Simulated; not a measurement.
# MgSnO3: the cell at several levels of theory, part 2 of 2

The system is MgSnO3 built on the ilmenite prototype, a generated structure that needn't be the ground state.

Plane waves.

### Step 3. r2SCAN: cell and atoms

The cell of step 2 is the starting point.

Contents of input.yaml:

```yaml
crystal:
  lattice:
    - [2.6643254394, 1.5382490096, 4.7612932982]
    - [-2.6643254394, 1.5382490096, 4.7612932982]
    - [0.0, -3.0764980193, 4.7612932982]
  atoms:
    - { symbol: Mg, position: [0.6430089429, 0.6430089429, 0.6430089429] }
    - { symbol: Mg, position: [0.3569910571, 0.3569910571, 0.3569910571] }
    - { symbol: Sn, position: [0.8524159775, 0.8524159775, 0.8524159775] }
    - { symbol: Sn, position: [0.1475840225, 0.1475840225, 0.1475840225] }
    - { symbol: O, position: [0.7565711658, 0.4481141723, 0.0485371721] }
    - { symbol: O, position: [0.0485371721, 0.7565711658, 0.4481141723] }
    - { symbol: O, position: [0.5518858277, 0.9514628279, 0.2434288342] }
    - { symbol: O, position: [0.4481141723, 0.0485371721, 0.7565711658] }
    - { symbol: O, position: [0.2434288342, 0.5518858277, 0.9514628279] }
    - { symbol: O, position: [0.9514628279, 0.2434288342, 0.5518858277] }
kpoints:
  mp_grid: { grid: [6, 6, 6] }
hamiltonian:
  xc: r2scan
scf:
  occupations: { method: fermi_dirac, width: 0.02 }
relax:
  f_tol: 0.005
  cell: {}
```

Run with:

```
$ dft run input.yaml --threads 2 --pin off --max-ram 20275MiB --backend cpu --events-out ev --progress --plain --runs-dir out
```

What it wrote:

```text
Engine: dft, x86_64-unknown-linux-gnu
Pseudopotentials: kind: paw
Pseudopotential: Mg, paw, valence charge 10, recommended cutoff 500 eV (meta_gga), Mg.paw
Pseudopotential: Sn, paw, valence charge 14, recommended cutoff 500 eV (meta_gga), Sn.paw
Pseudopotential: O, paw, valence charge 6, recommended cutoff 500 eV (meta_gga), O.paw
Functional definition: r2SCAN
  parameter k0 = 0.174
  parameter k1 = 0.065
  parameter a1 = 4.9479
  exchange = r2scan_x(k0 = k0, k1 = k1, a1 = a1)
  correlation = r2scan_c
Crystal: 10 atoms, lattice volume = 117.082 Å³
Basis set: ecut = 500 eV, 2963 PW (Γ), exchange–correlation on 180×180×180 points (64 copies of the dense FFT grid, shifted against one another)
Bands: 52, of which v1, the nominal top of the filled ones, is band 42 counted from 1 (41 counted from 0)
Symmetry: 6 space group operations
Space group: R-3 (ITA 148), of the structure as read, at distance tolerance 4.9e-5 Å
k-points: 40 of 216
Non-local potential: Mg, projectors of the file, l = 0: 3, l = 1: 2, l = 2: 1
Non-local potential: Sn, projectors of the file, l = 0: 2, l = 1: 2, l = 2: 2, l = 3: 2
Non-local potential: O, projectors of the file, l = 0: 2, l = 1: 2, l = 2: 1
PAW form: soft (Blöchl's): semilocal exchange-correlation on the pseudo side does not see the compensation charge
PAW frozen core: Mg, regenerated for the run's functional (the file was generated under x = pbe(κ = 0.804, μ = 0.2195149727645171), c = pbe(β = 0.06672455060314922))
PAW frozen core: Sn, regenerated for the run's functional (the file was generated under x = pbe(κ = 0.804, μ = 0.2195149727645171), c = pbe(β = 0.06672455060314922))
PAW frozen core: O, regenerated for the run's functional (the file was generated under x = pbe(κ = 0.804, μ = 0.2195149727645171), c = pbe(β = 0.06672455060314922))
PAW one-centre angular grid: Mg, 302 points (default); XC on 224 Gauss nodes
PAW one-centre angular grid: Sn, 590 points (default); XC on 249 of its mesh's 2787 points in the sphere
PAW one-centre angular grid: O, 302 points (default); XC on 160 Gauss nodes
Initial density: superposition of atomic densities (neutral atoms: chi_scale 0, normalization atom), corrected by the library's trained network
Initial wavefunctions: pseudopotential atomic-orbital guess
Functional: x = r2scan, c = r2scan; τ floored in thin density (d = 2e-4 eV/Å³)
SCF iter   1: F=—  HF=-19348.776068 eV  |F-HF|=—  |Δ(HF+E_count)|=         —  Δρ=1.01e-2  dr2=8.77e-2  dr2_τ=3.59e-1  ethr=1.77e-3  ⟨swp⟩=6.6  Hψ=8384  notcnv=0  defer=10
preconditioner: auto → Resta (q_TF=auto, 2.581 Å⁻¹)  ε∞=3.1  [insulator: Δε(μ)=3.242 eV  Ē_g=19.657 eV  σ=0.020 eV  W_gap=1.00  n_scr=26 (ndim 8)  ℏωp=28.3 eV  f_vac=0.023  D(μ)=0.00/eV (n_scr^D=0)  ε∞_Penn≈3.1]
SCF iter   2: F=—  HF=-19348.992334 eV  |F-HF|=—  |Δ(HF+E_count)|=   2.16e-1  Δρ=5.73e-3  dr2=2.20e-2  dr2_τ=1.53e-3  ethr=1.04e-4  ⟨swp⟩=3.0  Hψ=4438  notcnv=0  defer=140
SCF iter   3: F=—  HF=-19348.990811 eV  |F-HF|=—  |Δ(HF+E_count)|=   1.52e-3  Δρ=9.57e-4  dr2=6.12e-4  dr2_τ=9.81e-5  ethr=2.62e-5  ⟨swp⟩=3.0  Hψ=3880  notcnv=0  defer=100
automatic band count: iteration 3 solves 51 bands in place of 52: the levels show a gap, and the empty bands left out lie too high to hold charge; the band table lists the bands solved (type scf.n_extra_bands for more)
SCF iter   4: F=—  HF=-19348.990932 eV  |F-HF|=—  |Δ(HF+E_count)|=   1.21e-4  Δρ=1.61e-4  dr2=2.03e-5  dr2_τ=2.73e-6  ethr=7.29e-7  ⟨swp⟩=2.1  Hψ=3304  notcnv=0  defer=100
SCF iter   5: F=—  HF=-19348.991008 eV  |F-HF|=—  |Δ(HF+E_count)|=   7.60e-5  Δρ=3.50e-5  dr2=1.35e-6  dr2_τ=1.33e-7  ethr=2.42e-8  ⟨swp⟩=2.0  Hψ=3179  notcnv=0  defer=100
SCF iter   6: F=—  HF=-19348.991008 eV  |F-HF|=—  |Δ(HF+E_count)|=   2.82e-9  Δρ=1.17e-5  dr2=1.18e-7  dr2_τ=1.62e-8  ethr=1.19e-10  ⟨swp⟩=5.0  Hψ=7869  notcnv=0
SCF iter   7: F=-19348.991008 eV  HF=-19348.991008 eV  |F-HF|=1.16e-8  |Δ(HF+E_count)|=   4.98e-9  Δρ=4.40e-6  dr2=2.26e-8  dr2_τ=1.80e-9  ethr=1.19e-10  ⟨swp⟩=5.0  Hψ=7168  notcnv=0
SCF 1 converged in 7 iterations: F = -19348.991008 eV  dr2 = 2.26e-8
relax step   1: F+E_penalty+E_count = -19348.99100756 eV  Δ(F+E_penalty+E_count) = +0.000e0 eV  max|allowed force component| = 2.650e-1 eV/Å  Δτ_max = 0.0000 Å  P = -6.473 GPa  Ω = 117.082 Å³  (7 SCF iters, dr2 threshold 1.00e-7 eV, accepted)
Crystal: 10 atoms, lattice volume = 113.682 Å³
Basis set: ecut = 500 eV, 2867 PW (Γ), exchange–correlation on 180×180×180 points (64 copies of the dense FFT grid, shifted against one another)
Initial density: handed on by an earlier stage of this run
Initial wavefunctions: those handed on with the density
iter 1 solved again at ethr=2.65e-5 eV; its pass at ethr=3.10e-3 eV (dr2=2.23e-2 eV) is discarded
SCF iter   1: F=—  HF=-19349.048286 eV  |F-HF|=—  |Δ(HF+E_count)|=         —  Δρ=4.79e-3  dr2=2.15e-2  dr2_τ=7.03e-2  ethr=2.65e-5  ⟨swp⟩=3.0  Hψ=9411  notcnv=0
automatic band count: iteration 1 solves 48 bands in place of 52: the levels show a gap, and the empty bands left out lie too high to hold charge; the band table lists the bands solved (type scf.n_extra_bands for more)
preconditioner: auto → Resta (q_TF=auto, 2.594 Å⁻¹)  ε∞=3.4  [insulator: Δε(μ)=3.527 eV  Ē_g=18.495 eV  σ=0.020 eV  W_gap=1.00  n_scr=26 (ndim 8)  ℏωp=28.7 eV  f_vac=0.020  D(μ)=0.00/eV (n_scr^D=0)  ε∞_Penn≈3.4]
SCF iter   2: F=—  HF=-19349.078321 eV  |F-HF|=—  |Δ(HF+E_count)|=   3.00e-2  Δρ=1.82e-3  dr2=3.53e-3  dr2_τ=2.79e-4  ethr=2.56e-5  ⟨swp⟩=3.1  Hψ=3290  notcnv=0
SCF iter   3: F=—  HF=-19349.078307 eV  |F-HF|=—  |Δ(HF+E_count)|=   1.41e-5  Δρ=6.35e-4  dr2=3.64e-4  dr2_τ=2.42e-5  ethr=4.21e-6  ⟨swp⟩=3.0  Hψ=3541  notcnv=0
SCF iter   4: F=—  HF=-19349.078398 eV  |F-HF|=—  |Δ(HF+E_count)|=   9.15e-5  Δρ=2.21e-4  dr2=6.40e-5  dr2_τ=4.09e-6  ethr=4.33e-7  ⟨swp⟩=2.3  Hψ=3009  notcnv=0
SCF iter   5: F=—  HF=-19349.078388 eV  |F-HF|=—  |Δ(HF+E_count)|=   1.04e-5  Δρ=6.61e-5  dr2=4.19e-6  dr2_τ=4.38e-7  ethr=7.62e-8  ⟨swp⟩=2.0  Hψ=2819  notcnv=0
SCF iter   6: F=-19349.078387 eV  HF=-19349.078387 eV  |F-HF|=7.32e-8  |Δ(HF+E_count)|=   7.02e-7  Δρ=2.02e-5  dr2=3.66e-7  dr2_τ=1.38e-8  ethr=1.19e-9  ⟨swp⟩=5.0  Hψ=7366  notcnv=0
SCF 2 converged in 6 iterations: F = -19349.078387 eV  dr2 = 3.66e-7
relax step   2: F+E_penalty+E_count = -19349.07838694 eV  Δ(F+E_penalty+E_count) = -8.738e-2 eV  max|allowed force component| = 9.936e-2 eV/Å  Δτ_max = 0.0104 Å  P = -0.832 GPa  Ω = 113.682 Å³  energy of the carried Pulay correction = +1.535e-3 eV  (6 SCF iters, dr2 threshold 1.00e-6 eV, accepted)
Crystal: 10 atoms, lattice volume = 112.916 Å³
Basis set: ecut = 500 eV, 2855 PW (Γ), exchange–correlation on 180×180×180 points (64 copies of the dense FFT grid, shifted against one another)
iter 1 solved again at ethr=1.35e-6 eV; its pass at ethr=3.10e-3 eV (dr2=1.13e-3 eV) is discarded
SCF iter   1: F=—  HF=-19349.082744 eV  |F-HF|=—  |Δ(HF+E_count)|=         —  Δρ=1.07e-3  dr2=1.25e-3  dr2_τ=1.47e-2  ethr=1.35e-6  ⟨swp⟩=2.5  Hψ=9218  notcnv=0
automatic band count: iteration 1 solves 48 bands in place of 52: the levels show a gap, and the empty bands left out lie too high to hold charge; the band table lists the bands solved (type scf.n_extra_bands for more)
preconditioner: auto → Resta (q_TF=auto, 2.597 Å⁻¹)  ε∞=3.4  [insulator: Δε(μ)=3.550 eV  Ē_g=18.505 eV  σ=0.020 eV  W_gap=1.00  n_scr=26 (ndim 8)  ℏωp=28.8 eV  f_vac=0.022  D(μ)=0.00/eV (n_scr^D=0)  ε∞_Penn≈3.4]
SCF iter   2: F=—  HF=-19349.083496 eV  |F-HF|=—  |Δ(HF+E_count)|=   7.52e-4  Δρ=6.02e-4  dr2=4.49e-4  dr2_τ=1.51e-5  ethr=1.35e-6  ⟨swp⟩=2.0  Hψ=3120  notcnv=0
SCF iter   3: F=—  HF=-19349.083501 eV  |F-HF|=—  |Δ(HF+E_count)|=   5.52e-6  Δρ=1.37e-4  dr2=1.86e-5  dr2_τ=3.21e-6  ethr=5.34e-7  ⟨swp⟩=2.0  Hψ=2630  notcnv=0
SCF iter   4: F=—  HF=-19349.083504 eV  |F-HF|=—  |Δ(HF+E_count)|=   2.29e-6  Δρ=5.83e-5  dr2=2.92e-6  dr2_τ=3.08e-7  ethr=2.22e-8  ⟨swp⟩=3.0  Hψ=3280  notcnv=0
SCF iter   5: F=-19349.083503 eV  HF=-19349.083504 eV  |F-HF|=3.67e-7  |Δ(HF+E_count)|=   2.58e-7  Δρ=2.59e-5  dr2=6.95e-7  dr2_τ=7.61e-8  ethr=1.19e-9  ⟨swp⟩=5.0  Hψ=7320  notcnv=0
SCF 3 converged in 5 iterations: F = -19349.083503 eV  dr2 = 6.95e-7
relax step   3: F+E_penalty+E_count = -19349.08350341 eV  Δ(F+E_penalty+E_count) = -5.116e-3 eV  max|allowed force component| = 2.437e-2 eV/Å  Δτ_max = 0.0072 Å  P = +0.029 GPa  Ω = 112.916 Å³  energy of the carried Pulay correction = +1.887e-3 eV  (5 SCF iters, dr2 threshold 1.00e-6 eV, accepted)
Crystal: 10 atoms, lattice volume = 112.830 Å³
Basis set: ecut = 500 eV, 2849 PW (Γ), exchange–correlation on 180×180×180 points (64 copies of the dense FFT grid, shifted against one another)
iter 1 solved again at ethr=2.17e-7 eV; its pass at ethr=3.10e-3 eV (dr2=1.82e-4 eV) is discarded
SCF iter   1: F=—  HF=-19349.083791 eV  |F-HF|=—  |Δ(HF+E_count)|=         —  Δρ=5.48e-4  dr2=1.79e-4  dr2_τ=2.20e-3  ethr=2.17e-7  ⟨swp⟩=3.0  Hψ=9167  notcnv=0
automatic band count: iteration 1 solves 48 bands in place of 52: the levels show a gap, and the empty bands left out lie too high to hold charge; the band table lists the bands solved (type scf.n_extra_bands for more)
preconditioner: auto → Resta (q_TF=auto, 2.597 Å⁻¹)  ε∞=3.4  [insulator: Δε(μ)=3.541 eV  Ē_g=18.499 eV  σ=0.020 eV  W_gap=1.00  n_scr=26 (ndim 8)  ℏωp=28.8 eV  f_vac=0.022  D(μ)=0.00/eV (n_scr^D=0)  ε∞_Penn≈3.4]
SCF iter   2: F=—  HF=-19349.083893 eV  |F-HF|=—  |Δ(HF+E_count)|=   1.02e-4  Δρ=2.87e-4  dr2=5.88e-5  dr2_τ=2.71e-6  ethr=2.13e-7  ⟨swp⟩=2.0  Hψ=3486  notcnv=0
SCF iter   3: F=—  HF=-19349.083954 eV  |F-HF|=—  |Δ(HF+E_count)|=   6.11e-5  Δρ=6.08e-5  dr2=3.11e-6  dr2_τ=6.88e-7  ethr=7.00e-8  ⟨swp⟩=2.5  Hψ=3125  notcnv=0
SCF iter   4: F=—  HF=-19349.083955 eV  |F-HF|=—  |Δ(HF+E_count)|=   1.12e-6  Δρ=2.46e-5  dr2=4.03e-7  dr2_τ=5.48e-8  ethr=3.71e-9  ⟨swp⟩=2.4  Hψ=3292  notcnv=0
SCF iter   5: F=-19349.083956 eV  HF=-19349.083956 eV  |F-HF|=2.38e-8  |Δ(HF+E_count)|=   1.32e-7  Δρ=9.96e-6  dr2=8.31e-8  dr2_τ=1.11e-8  ethr=1.98e-10  ⟨swp⟩=5.0  Hψ=7384  notcnv=0
SCF 4 converged in 5 iterations: F = -19349.083956 eV  dr2 = 8.31e-8
relax step   4: F+E_penalty+E_count = -19349.08395559 eV  Δ(F+E_penalty+E_count) = -4.522e-4 eV  max|allowed force component| = 2.484e-2 eV/Å  Δτ_max = 0.0029 Å  P = +0.026 GPa  Ω = 112.830 Å³  energy of the carried Pulay correction = +1.926e-3 eV  (5 SCF iters, dr2 threshold 1.66e-7 eV, accepted)
Crystal: 10 atoms, lattice volume = 112.861 Å³
Basis set: ecut = 500 eV, 2843 PW (Γ), exchange–correlation on 180×180×180 points (64 copies of the dense FFT grid, shifted against one another)
iter 1 solved again at ethr=2.17e-8 eV; its pass at ethr=3.10e-3 eV (dr2=1.83e-5 eV) is discarded
SCF iter   1: F=—  HF=-19349.084024 eV  |F-HF|=—  |Δ(HF+E_count)|=         —  Δρ=1.84e-4  dr2=1.82e-5  dr2_τ=1.76e-4  ethr=2.17e-8  ⟨swp⟩=3.0  Hψ=8992  notcnv=0
automatic band count: iteration 1 solves 48 bands in place of 52: the levels show a gap, and the empty bands left out lie too high to hold charge; the band table lists the bands solved (type scf.n_extra_bands for more)
preconditioner: auto → Resta (q_TF=auto, 2.597 Å⁻¹)  ε∞=3.4  [insulator: Δε(μ)=3.539 eV  Ē_g=18.496 eV  σ=0.020 eV  W_gap=1.00  n_scr=26 (ndim 8)  ℏωp=28.8 eV  f_vac=0.022  D(μ)=0.00/eV (n_scr^D=0)  ε∞_Penn≈3.4]
SCF iter   2: F=—  HF=-19349.084034 eV  |F-HF|=—  |Δ(HF+E_count)|=   1.04e-5  Δρ=8.60e-5  dr2=3.88e-6  dr2_τ=2.20e-7  ethr=2.16e-8  ⟨swp⟩=2.0  Hψ=3280  notcnv=0
SCF iter   3: F=—  HF=-19349.084034 eV  |F-HF|=—  |Δ(HF+E_count)|=   3.34e-7  Δρ=1.95e-5  dr2=2.72e-7  dr2_τ=3.88e-8  ethr=4.62e-9  ⟨swp⟩=2.6  Hψ=3063  notcnv=0
SCF iter   4: F=-19349.084034 eV  HF=-19349.084034 eV  |F-HF|=3.01e-9  |Δ(HF+E_count)|=   1.42e-7  Δρ=4.29e-6  dr2=1.83e-8  dr2_τ=1.01e-9  ethr=7.90e-11  ⟨swp⟩=5.0  Hψ=7439  notcnv=0
SCF 5 converged in 4 iterations: F = -19349.084034 eV  dr2 = 1.83e-8
relax step   5: F+E_penalty+E_count = -19349.08403388 eV  Δ(F+E_penalty+E_count) = -7.829e-5 eV  max|allowed force component| = 1.394e-2 eV/Å  Δτ_max = 0.0009 Å  P = -0.008 GPa  Ω = 112.861 Å³  energy of the carried Pulay correction = +1.912e-3 eV  (4 SCF iters, dr2 threshold 6.63e-8 eV, accepted)
Crystal: 10 atoms, lattice volume = 112.850 Å³
iter 1 solved again at ethr=8.66e-8 eV; its pass at ethr=3.10e-3 eV (dr2=7.27e-5 eV) is discarded
SCF iter   1: F=—  HF=-19349.083949 eV  |F-HF|=—  |Δ(HF+E_count)|=         —  Δρ=3.42e-4  dr2=7.08e-5  dr2_τ=1.51e-4  ethr=8.66e-8  ⟨swp⟩=2.0  Hψ=8121  notcnv=0
automatic band count: iteration 1 solves 48 bands in place of 52: the levels show a gap, and the empty bands left out lie too high to hold charge; the band table lists the bands solved (type scf.n_extra_bands for more)
preconditioner: auto → Resta (q_TF=auto, 2.597 Å⁻¹)  ε∞=3.4  [insulator: Δε(μ)=3.538 eV  Ē_g=18.497 eV  σ=0.020 eV  W_gap=1.00  n_scr=26 (ndim 8)  ℏωp=28.8 eV  f_vac=0.022  D(μ)=0.00/eV (n_scr^D=0)  ε∞_Penn≈3.4]
SCF iter   2: F=—  HF=-19349.083988 eV  |F-HF|=—  |Δ(HF+E_count)|=   3.82e-5  Δρ=1.63e-4  dr2=1.54e-5  dr2_τ=1.04e-6  ethr=8.42e-8  ⟨swp⟩=2.0  Hψ=2797  notcnv=0
SCF iter   3: F=—  HF=-19349.083982 eV  |F-HF|=—  |Δ(HF+E_count)|=   5.88e-6  Δρ=3.40e-5  dr2=8.75e-7  dr2_τ=9.44e-8  ethr=1.84e-8  ⟨swp⟩=2.2  Hψ=3307  notcnv=0
SCF iter   4: F=—  HF=-19349.084050 eV  |F-HF|=—  |Δ(HF+E_count)|=   6.85e-5  Δρ=7.28e-6  dr2=5.27e-8  dr2_τ=3.70e-9  ethr=1.04e-9  ⟨swp⟩=2.0  Hψ=3584  notcnv=0
SCF iter   5: F=—  HF=-19349.084050 eV  |F-HF|=—  |Δ(HF+E_count)|=   7.21e-9  Δρ=4.02e-6  dr2=1.43e-8  dr2_τ=2.15e-9  ethr=1.45e-11  ⟨swp⟩=5.0  Hψ=7534  notcnv=0
SCF iter   6: F=-19349.084050 eV  HF=-19349.084050 eV  |F-HF|=1.31e-10  |Δ(HF+E_count)|=   3.46e-9  Δρ=7.03e-7  dr2=6.77e-10  dr2_τ=3.29e-11  ethr=1.45e-11  ⟨swp⟩=5.0  Hψ=7151  notcnv=0
SCF 6 converged in 6 iterations: F = -19349.084050 eV  dr2 = 6.77e-10
relax step   6: F+E_penalty+E_count = -19349.08405027 eV  Δ(F+E_penalty+E_count) = -1.640e-5 eV  max|allowed force component| = 4.074e-3 eV/Å  Δτ_max = 0.0021 Å  P = -0.002 GPa  Ω = 112.850 Å³  energy of the carried Pulay correction = +1.917e-3 eV  (6 SCF iters, dr2 threshold 1.21e-8 eV, accepted)
Initial wavefunctions: pseudopotential atomic-orbital guess (no wavefunctions were taken with the density)
iter 1 solved again at ethr=3.83e-8 eV; its pass at ethr=3.10e-3 eV (dr2=3.22e-5 eV) is discarded
SCF iter   1: F=—  HF=-19349.081858 eV  |F-HF|=—  |Δ(HF+E_count)|=         —  Δρ=1.02e-4  dr2=1.09e-6  dr2_τ=4.56e-6  ethr=3.83e-8  ⟨swp⟩=3.9  Hψ=15154  notcnv=0
preconditioner: auto → Resta (q_TF=auto, 2.597 Å⁻¹)  ε∞=3.1  [insulator: Δε(μ)=3.538 eV  Ē_g=19.961 eV  σ=0.020 eV  W_gap=1.00  n_scr=26 (ndim 8)  ℏωp=28.8 eV  f_vac=0.022  D(μ)=0.00/eV (n_scr^D=0)  ε∞_Penn≈3.1]
SCF iter   2: F=—  HF=-19349.081967 eV  |F-HF|=—  |Δ(HF+E_count)|=   1.08e-4  Δρ=5.28e-5  dr2=3.12e-7  dr2_τ=3.64e-7  ethr=1.29e-9  ⟨swp⟩=2.2  Hψ=3311  notcnv=0
SCF iter   3: F=—  HF=-19349.081967 eV  |F-HF|=—  |Δ(HF+E_count)|=   6.83e-7  Δρ=8.73e-6  dr2=4.08e-8  dr2_τ=1.15e-8  ethr=3.72e-10  ⟨swp⟩=2.0  Hψ=3040  notcnv=0
SCF iter   4: F=—  HF=-19349.081967 eV  |F-HF|=—  |Δ(HF+E_count)|=   4.39e-9  Δρ=9.86e-7  dr2=5.34e-10  dr2_τ=9.56e-11  ethr=4.86e-11  ⟨swp⟩=2.0  Hψ=2880  notcnv=0
SCF iter   5: F=-19349.081967 eV  HF=-19349.081967 eV  |F-HF|=2.18e-11  |Δ(HF+E_count)|=  4.22e-10  Δρ=1.71e-7  dr2=1.66e-11  dr2_τ=3.84e-12  ethr=1.00e-12  ⟨swp⟩=5.0  Hψ=7842  notcnv=0
SCF 7 converged in 5 iterations: F = -19349.081967 eV  dr2 = 1.66e-11
relax step   7: F+E_penalty+E_count = -19349.08196719 eV  Δ(F+E_penalty+E_count) = +2.083e-3 eV  max|allowed force component| = 4.014e-3 eV/Å  Δτ_max = 0.0000 Å  P = +0.014 GPa  Ω = 112.850 Å³  stress off target by 2.51e-2 GPa  SCF on the basis re-selected at this cell (its energy is not comparable with the rows above)  (5 SCF iters)
basis re-selected at this cell: Δ(F+E_penalty+E_count) = +2.083e-3 eV, ΔP = +0.016 GPa vs the last step (what re-selecting the basis moved, of the pressure what is left beyond the Pulay correction that the steps carried, after the strain that the cell walked since its last selection, with what the two solves' SCF thresholds leave and, on support functions, any second-order correction that the steps lacked; it is no measure of the basis error at this ecutwfc). This SCF's stress stands 2.51e-2 GPa from its target on what of the cell is left free (relax.cell.stress_tol is 5.00e-2 GPa) and its largest allowed force component is 4.01e-3 eV/Å (relax.f_tol is 5.00e-3 eV/Å): within both
SCF converged after 5 iterations
Free energy (F): -19349.081967 eV
Harris-Foulkes:  -19349.081967 eV  (|F-HF|=2.18e-11)
Internal energy: -19349.081967 eV  (E = F + TS)
E sigma→0 (E₀):  -19349.081967 eV
Fermi energy:    9.522151 eV
--- Per-component energies (eV) ---
  E_band       = -812.160684
  E_kinetic    = 1597.723598
  E_local      = -6298.070004  (includes V_loc(G=0)·N_el)
  E_nonlocal   = 416.121907
  E_hartree    = 2704.819991
  E_xc         = -1242.810889
  E_vxc        = -921.598931  (∫ρ·V_xc dr)
  E_paw        = -9896.792077  (= ΣΔE_a)
  E_vpaw       = -1074.887578  (= ΣTr[D̂ρ^β])
  E_aug_tail   = 0.006318  (compensation charges beyond the density's cutoff)
  E_vtau       = 58.903939  (kinetic-family band-sum trace: ∫τ·v_τ [+ j·A + Jᵃ·Aᵃ] dr)
  E_ewald      = -6631.307390
  E_core_change = 1.226578  (= ΣΔE_core)
  E_smearing   = -0.000000  (= −TS)
  E_closure    = -0.000000  (closes the sum)
  Σ components = -19349.081967   (vs F -19349.081967, Δ=0.00e0)
--- Forces (eV/Å), atoms counted from 1 ---
  atom   1  Mg     0.00000000     0.00000000    -0.00401397
  atom   2  Mg    -0.00000000    -0.00000000     0.00401397
  atom   3  Sn    -0.00000000     0.00000000    -0.00262776
  atom   4  Sn     0.00000000    -0.00000000     0.00262776
  atom   5  O      0.00163585     0.00264485    -0.00330968
  atom   6  O     -0.00310843     0.00009426    -0.00330968
  atom   7  O     -0.00147258     0.00273911     0.00330968
  atom   8  O      0.00147258    -0.00273911    -0.00330968
  atom   9  O     -0.00163585    -0.00264485     0.00330968
  atom  10  O      0.00310843    -0.00009426     0.00330968
  max |Σ_I F_I| component: 9.11e-18 eV/Å
--- Stress (GPa, compression-positive) ---
        0.025126       0.000002      -0.000000
       -0.000002       0.025126       0.000000
       -0.000000       0.000000      -0.008241
  P = ⅓ Tr σ = 0.0140 GPa (0.140 kbar)
--- Relaxed structure (6 steps of the walk, 6 accepted, 1 SCFs on fresh bases) ---
  F+E_penalty+E_count = -19349.08196719 eV   max|allowed force component| = 4.014e-3 eV/Å   (the final SCF, on the basis selected at the relaxed cell)
  cell:  # Å, volume = 112.8505 Å³
    - [2.632282349252229, 1.519748922907417, 4.701622357551462]
    - [-2.632282349252229, 1.519748922907417, 4.701622357551462]
    - [-3.167121502572449e-19, -3.039497845864207, 4.701622357535503]
  atoms:
    - { symbol: Mg, position: [0.6434985894265774, 0.6434985894265774, 0.6434985894265774] }
    - { symbol: Mg, position: [0.35650141057342205, 0.35650141057342205, 0.3565014105734221] }
    - { symbol: Sn, position: [0.852341526061575, 0.852341526061575, 0.8523415260615749] }
    - { symbol: Sn, position: [0.1476584739384247, 0.1476584739384247, 0.14765847393842468] }
    - { symbol: O, position: [0.7566941001502769, 0.4482197332955697, 0.04897859454680914] }
    - { symbol: O, position: [0.04897859454680925, 0.7566941001502769, 0.4482197332955697] }
    - { symbol: O, position: [0.5517802667044304, 0.9510214054531908, 0.24330589984972278] }
    - { symbol: O, position: [0.44821973329556974, 0.04897859454680925, 0.756694100150277] }
    - { symbol: O, position: [0.24330589984972262, 0.55178026670443, 0.9510214054531906] }
    - { symbol: O, position: [0.9510214054531907, 0.24330589984972278, 0.5517802667044301] }
```

Wall time 50 s (2 threads of AMD EPYC 7R13 (Zen 3), shared host); peak memory 1.1 GiB.

The steps:

| step | energy change (meV/atom) | largest force (eV/Å) | pressure (GPa) | volume (Å³/atom) |
| --- | --- | --- | --- | --- |
| 1 | 0.0 | 0.2650 | -6.47 | 11.708 |
| 2 | -8.7 | 0.0994 | -0.83 | 11.368 |
| 3 | -9.2 | 0.0244 | 0.03 | 11.292 |
| 4 | -9.3 | 0.0248 | 0.03 | 11.283 |
| 5 | -9.3 | 0.0139 | -0.01 | 11.286 |
| 6 | -9.3 | 0.0041 | 0.00 | 11.285 |
| 7 | -9.1 | 0.0040 | 0.01 | 11.285 |

Step 7 solves the same cell on a plane-wave basis chosen anew, so the energy can jump there without a move.

The table lists every geometry solved, with passes on a fresh basis, whose energies don't compare exactly with the rows above.

|  | before | after | change |
| --- | --- | --- | --- |
| a (Å) | 5.329 | 5.265 | -1.20 % |
| c (Å) | 14.284 | 14.105 | -1.25 % |
| volume (Å³/atom) | 11.708 | 11.285 | -3.61 % |
| shortest distance (Å) | 2.058 | 2.032 | -1.26 % |
| space group | R-3 | R-3 | same |

### Step 4. All levels compared

This closing draws on all 2 parts.

```
 level  a (Å)   c (Å)  volume (Å³/atom)  space group  SCF geometries
   PBE  5.329  14.284            11.708          R-3              13
r2SCAN  5.265  14.105            11.285          R-3               7
```

**Reading.** From the start to the first minimum the volume moved by +12.4 %. r2SCAN gives the smallest cell and PBE the largest; they differ by 3.7 % in volume, a mean of 1.2 % in length.
